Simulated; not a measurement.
Relaxed sheet of MoSe2 (a trial structure of the 1T type):

```
CELL_PARAMETERS angstrom
3.23607 0.00000 0.00000
-1.61804 2.80252 0.00000
0.00000 0.00000 32.00000
ATOMIC_POSITIONS crystal
Mo 0.00000 0.00000 0.50000
Se 0.33333 0.66667 0.55420
Se 0.66667 0.33333 0.44580
```

All numbers below come from DFT PBE+D3(BJ), scalar-relativistic, plane waves, PAW. Settings: cutoff 420 eV, Γ-centred mesh 18×18×1 on the computed 3-atom cell, Gaussian smearing of 0.10 eV; no spin polarisation. No periodic images along c.

Atoms relax at each strain; stress is positive in compression. Unstrained: gap none (metal or semimetal), thickness 3.469 Å.

Q: Which strain in the plane gives ΔE (meV/cell) = 68.5, σxx (N/m) = -4.40, σyy (N/m) = 0.08?

A: Strain along x (y held) of +5 %. Stress that grows in proportion gives ΔE = ½σεA, with A = 9.07 Å² unstrained, so ε is about +5.5 %; negative stress means stretching. The gap is then none (metal or semimetal).

Timing: 4 of the runs behind this (inputs of 3 atoms) took 23 s to 1.7 min of wall time each, on 2 threads of Arm Neoverse V2 or Intel Xeon 6975P-C (Granite Rapids). The hosts were shared, and the program was a development build.
